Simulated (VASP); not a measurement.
# WS2 in VASP: single point with PBEsol+D3(BJ)

Aim: the single point of WS2 with PBEsol+D3(BJ).

All numbers are computed with VASP 6.6.1; they aren't measurements. Logs are shortened: lines on timing, memory, paths and dates and some standing lists are left out, and cuts for length are marked.

**1. The slab as given**

The cell holds a slab with vacuum, 3 atoms: a = 3.176 Å, b = 3.176 Å, c = 24.540 Å, α = 90.00°, β = 90.00°, γ = 120.00°.

The cell was built by a generator and needn't be a form met in nature.

**2. Single point, PBEsol+D3(BJ)**

File INCAR:

```
PREC = Accurate
ENCUT = 520
EDIFF = 1E-6
ISMEAR = 0
SIGMA = 0.04
LREAL = F
LASPH = T
NELM = 100
ALGO = Fast
ISIF = 2
LWAVE = F
LCHARG = F
LDIPOL = T
IDIPOL = 3
DIPOL = 0.5 0.5 0.380
GGA = PS
IVDW = 12
NBANDS = 20
```

File KPOINTS:

```
Automatic mesh
0
Gamma
  12 12 1
```

File POSCAR:

```
WS2
1.0
    3.1756095911      0.0000000000      0.0000000000
   -1.5878047956      2.7501585784      0.0000000000
    0.0000000000      0.0000000000     24.5400000000
S W
2 1
Direct
    0.6666666667      0.3333333333      0.3169680291
    0.6666666667      0.3333333333      0.4433487749
    0.3333333333      0.6666666667      0.3802853852
```

Potentials or basis: VASP PAW PBE potentials, release 64 (S, W_sv).

Started as:

```console
$ cat potpaw_PBE.64/S/POTCAR potpaw_PBE.64/W_sv/POTCAR > POTCAR
$ mpirun -np 1 vasp_std > vasp.out
```

OUTCAR:

```text
PREC = Accurate
   ENCUT = 520
   EDIFF = 1E-6
   ISMEAR = 0
   LREAL = F
   LASPH = T
   NELM = 100
   ISIF = 2
   GGA = PS
   IVDW = 12
 IVDW          = 12

 ion  position               nearest neighbor table
   1  0.667  0.333  0.317-   3 2.40   3 2.40   3 2.40
   2  0.667  0.333  0.443-   3 2.40   3 2.40   3 2.40
   3  0.333  0.667  0.380-   2 2.40   2 2.40   2 2.40   1 2.40   1 2.40   1 2.40

  LATTYP: Found a hexagonal cell.
 ALAT       =     3.1756095911
 C/A-ratio  =     7.7276501711

  Lattice vectors:

 A1 = (   3.1756095911,   0.0000000000,   0.0000000000)
 A2 = (  -1.5878047956,   2.7501585784,   0.0000000000)
 A3 = (   0.0000000000,   0.0000000000,  24.5400000000)

Analysis of symmetry for initial positions (statically):
=====================================================================
 Subroutine PRICEL returns:
 Original cell was already a primitive cell.

 Routine SETGRP: Setting up the symmetry group for a
 hexagonal supercell.

 Subroutine GETGRP returns: Found  6 space group operations
 (whereof  6 operations were pure point group operations)
 out of a pool of 24 trial point group operations.

The static configuration has the point symmetry C_3v.

Analysis of symmetry for dynamics (positions and initial velocities):
=====================================================================
 Subroutine PRICEL returns:
 Original cell was already a primitive cell.

 Routine SETGRP: Setting up the symmetry group for a
 hexagonal supercell.

 Subroutine GETGRP returns: Found  6 space group operations
 (whereof  6 operations were pure point group operations)
 out of a pool of 24 trial point group operations.

The dynamic configuration has the point symmetry C_3v.

 Subroutine INISYM returns: Found  6 space group operations
 (whereof  6 operations are pure point group operations),
 and found     1 'primitive' translations

----------------------------------------------------------------------------------------

                                     Primitive cell

  volume of cell :     214.3184

  direct lattice vectors                    reciprocal lattice vectors
     3.175609591  0.000000000  0.000000000     0.314900170  0.181807698  0.000000000
    -1.587804796  2.750158578  0.000000000     0.000000000  0.363615396  0.000000000
     0.000000000  0.000000000 24.540000000     0.000000000  0.000000000  0.040749796

  length of vectors
     3.175609591  3.175609591 24.540000000     0.363615396  0.363615396  0.040749796

  position of ions in fractional coordinates (direct lattice)
     0.666666667  0.333333333  0.316968029
     0.666666667  0.333333333  0.443348775
     0.333333333  0.666666667  0.380285385

  ion indices of the primitive-cell ions
   primitive index   ion index
                 1           1
                 2           2
                 3           3

----------------------------------------------------------------------------------------

 KPOINTS: Automatic mesh

Automatic generation of k-mesh.
 Grid dimensions read from file:
 generate k-points for:   12   12    1

 Generating k-lattice:

  Cartesian coordinates                     Fractional coordinates (reciprocal lattice)
     0.026241681  0.015150641  0.000000000     0.083333333  0.000000000  0.000000000
     0.000000000  0.030301283  0.000000000     0.000000000  0.083333333  0.000000000
     0.000000000  0.000000000  0.040749796     0.000000000  0.000000000  1.000000000

  Length of vectors
     0.030301283  0.030301283  0.040749796

  Shift w.r.t. Gamma in fractional coordinates (k-lattice)
     0.000000000  0.000000000  0.000000000

 Subroutine IBZKPT returns following result:
 ===========================================

 Found     19 irreducible k-points:

 Following reciprocal coordinates:
            Coordinates               Weight
  0.000000  0.000000  0.000000      1.000000
  0.083333 -0.000000  0.000000      6.000000
  0.166667 -0.000000  0.000000      6.000000
  0.250000 -0.000000  0.000000      6.000000
  0.333333 -0.000000  0.000000      6.000000
  0.416667 -0.000000  0.000000      6.000000
[... 11 lines left out ...]
  0.333333  0.250000  0.000000     12.000000
  0.333333  0.333333  0.000000      2.000000
   k-points           NKPTS =     19   k-points in BZ     NKDIM =     19   number of bands    NBANDS=     20
   number of dos      NEDOS =    301   number of ions     NIONS =      3
   total plane-waves  NPLWV = 110592
   dimension x,y,z NGX =    24 NGY =   24 NGZ =  192
   dimension x,y,z NGXF=    48 NGYF=   48 NGZF=  384
   ions per type =               2   1
   NGX,Y,Z   is equivalent  to a cutoff of  12.56, 12.56, 13.01 a.u.
   NGXF,Y,Z  is equivalent  to a cutoff of  25.13, 25.13, 26.01 a.u.
 SYSTEM =  unknown system
   PREC   = accura    normal or accurate (medium, high low for compatibility)
   ISTART =      0    job   : 0-new  1-cont  2-samecut
   ICHARG =      2    charge: 1-file 2-atom 10-const
   ISPIN  =      1    spin polarized calculation?
   LNONCOLLINEAR =      F non collinear calculations
   LSORBIT =      F    spin-orbit coupling
   LASPH  =      T    aspherical Exc in radial PAW
   ENCUT  =  520.0 eV  38.22 Ry    6.18 a.u.   5.90  5.90 45.63*2*pi/ulx,y,z
   NELM   =    100;   NELMIN=  2; NELMDL= -5     # of ELM steps
   EDIFF  = 0.1E-05   stopping-criterion for ELM
   LREAL  =      F    real-space projection
   EDIFFG = 0.1E-04   stopping-criterion for IOM
   NSW    =      0    number of steps for IOM
   IBRION =     -1    ionic relax: 0-MD 1-quasi-New 2-CG
   NFREE  =      0    steps in history (QN), initial steepest desc. (CG)
   ISIF   =      2    stress and relaxation
   ISYM   =      2    0-nonsym 1-usesym 2-fastsym
   POTIM  = 0.5000    time-step for ionic-motion
   TEBEG  =    0.0;   TEEND  =   0.0 temperature during run
   PSTRESS=    0.0 pullay stress
   NELECT =      26.0000    total number of electrons
   NUPDOWN=      -1.0000    fix difference up-down
   EMIN   =  10.00;   EMAX   =-10.00  energy-range for DOS
   EFERMI =   0.00;   METHOD = LEGACY
   ISMEAR =     0;   SIGMA  =   0.04  broadening in eV -4-tet -1-fermi 0-gaus
   EFERMI_NEDOS =   21; number of points for ismear=-14 and -15
   IALGO  =     68    algorithm
   IMIX   =      4    mixing-type and parameters
     AMIX     =   0.40;   BMIX     =  1.00
     AMIX_MAG =   1.60;   BMIX_MAG =  1.00
  volume/ion in A,a.u.               =      71.44       482.10
  Fermi-wavevector in a.u.,A,eV,Ry     =   0.810425  1.531481  8.936152  0.656789
  Thomas-Fermi vector in A             =   1.919598
   LORBIT       =      0    0 simple, 1 ext, 2 COOP (PROOUT), +10 PAW based schemes
   GGA     = PS    functional components
   LHFCALC =     F    Hartree Fock is set to
   AEXX    =    0.0000 exact exchange contribution
   IVDW    =    12    specifies the selected vdW correction
   LEPSILON=     F    determine dielectric tensor
   LRPA    =     F    only Hartree local field effects (RPA)
 non-spin polarized calculation
 RMM-DIIS sequential band-by-band and
 Gauss-broadening in eV      SIGMA  =   0.04
  energy-cutoff  :      520.00
  volume of cell :      214.32
 maximum number of plane-waves:      5820
 NGX is ok and might be reduce to    24
   NGX = 11   NGY = 11   NGZ = 91

 dipolmoment           0.000000      0.000000     -0.000044 electrons x Angstroem

 number of electron      25.9999998 magnetization

 dipolmoment           0.000000      0.000000      0.000187 electrons x Angstroem

 Free energy of the ion-electron system (eV)
  ---------------------------------------------------
  ext. energy  EPLUGINS =         0.00000000
  ---------------------------------------------------
  free energy    TOTEN  =       -25.23929837 eV

  energy without entropy =      -25.23929837  energy(sigma->0) =      -25.23929837

 E-fermi :  -2.2093     XC(G=0):  -3.1569

 val. band max:       -2.6361024491   @ k =   0.0000   0.0000   0.0000
 cond. band min:      -0.8671039472   @ k =   0.3333   0.3333   0.0000
 fundamental gap:      1.7689985019
 Fermi energy:        -2.2093497152

 k-point     1 :       0.0000    0.0000    0.0000
  band No.  band energies     occupation
      1     -76.5800      2.00000
      2     -40.8372      2.00000
      3     -40.6790      2.00000
      4     -40.6790      2.00000
      5     -17.4703      2.00000
      6     -15.7414      2.00000
[... 12 lines left out ...]
     19       2.8275      0.00000
     20       2.9741      0.00000

 k-point     2 :       0.0833   -0.0000    0.0000
  band No.  band energies     occupation
      1     -76.5788      2.00000
      2     -40.8329      2.00000
      3     -40.7028      2.00000
      4     -40.6845      2.00000
      5     -17.3531      2.00000
      6     -15.7003      2.00000
[... 12 lines left out ...]
     19       2.9656      0.00000
     20       3.2749      0.00000

 k-point     3 :       0.1667   -0.0000    0.0000
  band No.  band energies     occupation
      1     -76.5756      2.00000
      2     -40.8212      2.00000
      3     -40.7673      2.00000
      4     -40.6995      2.00000
      5     -17.0193      2.00000
      6     -15.5837      2.00000
[... 12 lines left out ...]
     19       3.3666      0.00000
     20       3.8949      0.00000

 k-point     4 :       0.2500   -0.0000    0.0000
  band No.  band energies     occupation
      1     -76.5712      2.00000
      2     -40.8543      2.00000
      3     -40.8051      2.00000
      4     -40.7200      2.00000
      5     -16.5235      2.00000
      6     -15.4124      2.00000
[... 314 lines left out ...]
 k-point    18 :       0.3333    0.2500    0.0000
  band No.  band energies     occupation
      1     -76.5609      2.00000
      2     -40.9652      2.00000
      3     -40.8610      2.00000
      4     -40.7669      2.00000
      5     -15.0663      2.00000
      6     -14.8881      2.00000
[... 12 lines left out ...]
     19       5.1456      0.00000
     20       6.5238      0.00000

 k-point    19 :       0.3333    0.3333    0.0000
  band No.  band energies     occupation
      1     -76.5603      2.00000
      2     -40.9383      2.00000
      3     -40.9023      2.00000
      4     -40.7647      2.00000
      5     -14.9714      2.00000
      6     -14.8459      2.00000
[... 12 lines left out ...]
     19       4.4531      0.00000
     20       6.7212      0.00000

------------------------ aborting loop because EDIFF is reached ----------------------------------------

 vacuum level on the upper side and lower side of the slab       (xc-potential included)        -0.007        -0.010

 Edisp (eV)   -0.73406

 E8    (eV) :    -0.4947

  FORCE on cell =-STRESS in cart. coord.  units (eV):
  Direction    XX          YY          ZZ          XY          YZ          ZX
  --------------------------------------------------------------------------------------
  -------------------------------------------------------------------------------------
  Total      -1.51343    -1.51343     0.22148     0.00000     0.00000     0.00000
  in kB     -11.31396   -11.31396     1.65575     0.00000     0.00000     0.00000
  external pressure =       -6.99 kB  Pullay stress =        0.00 kB

 VOLUME and BASIS-vectors are now :
 -----------------------------------------------------------------------------
  energy-cutoff  :      520.00
  volume of cell :      214.32
      direct lattice vectors                 reciprocal lattice vectors
     3.175609591  0.000000000  0.000000000     0.314900170  0.181807698  0.000000000
    -1.587804796  2.750158578  0.000000000     0.000000000  0.363615396  0.000000000
     0.000000000  0.000000000 24.540000000     0.000000000  0.000000000  0.040749796

 POSITION                                       TOTAL-FORCE (eV/Angst)
 -----------------------------------------------------------------------------------
      1.58780      0.91672      7.77840         0.000000     -0.000000     -0.029400
      1.58780      0.91672     10.87978        -0.000000     -0.000000      0.133132
     -0.00000      1.83344      9.33220        -0.000000      0.000000     -0.103733
 -----------------------------------------------------------------------------------
    total drift:                                0.000000      0.000000      0.000024

  FREE ENERGIE OF THE ION-ELECTRON SYSTEM (eV)
  ---------------------------------------------------
  free  energy   TOTEN  =       -25.9733588934 eV

  energy  without entropy=      -25.9733588934  energy(sigma->0) =      -25.97335889

 vacuum level on the upper side and lower side of the slab         3.095         3.091
```

Wall time 89 s (1 thread of AMD EPYC 9R45 (Zen 5), shared host); peak memory 0.32 GiB.

What came out:

```yaml
Free_energy: -25.9734 eV
Largest_force: 0.133 eV/Å
Band_gap_on_the_k_mesh: 1.77 eV, indirect (least direct gap 1.79 eV)
Dispersion_energy_per_atom: -0.245 eV
```

Forces on the atoms (eV/Å):
```
S    0.000  0.000 -0.029
S    0.000  0.000  0.133
W    0.000  0.000 -0.104
```

Caveat: the PAW data sets were made with another functional, which shifts forces and pressure a little; spin-orbit coupling is left out, which moves the levels of the heavy elements. As with any semilocal functional, this PBEsol gap is likely too small.
